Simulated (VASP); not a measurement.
Si49H20, 69 atoms in the cell. The cell holds a slab with vacuum, 69 atoms: a = 10.862 Å, b = 10.862 Å, c = 23.428 Å, α = 90.00°, β = 90.00°, γ = 90.00°. The cell was built by a generator and needn't be a form met in nature.

```yaml
Program: VASP 6.6.1
Task: single point
Functional: PBE
Dispersion: D3(BJ)
Potentials_or_basis: VASP PAW PBE potentials, release 64 (Si, H)
Cutoff: 250 eV
k_mesh: 1 × 1 × 1
Occupations: gaussian, width 0.05 eV
Spin: no spin polarisation
Further_INCAR_settings: LREAL = Auto; ALGO = Fast; EDIFF = 1e-06; NBANDS = 148; ISYM = 0
```

Potentials or basis: VASP PAW PBE potentials, release 64 (Si, H).

Launch:

```bash
$ cat potpaw_PBE.64/Si/POTCAR potpaw_PBE.64/H/POTCAR > POTCAR
$ mpirun -np 1 vasp_gam > vasp.out
```

Hardware: 1 × NVIDIA H100 80GB with 1 thread of AMD EPYC 7R13 Processor (Zen 3), with other jobs on the host.

**Question.** Estimate the wall time of this run.

**Answer.** Wall time 81 s on 1 × NVIDIA H100 80GB with 1 thread of AMD EPYC 7R13 Processor (Zen 3) (shared host), peak memory 1.6 GiB. Counts: scf iterations 26, k points 1.
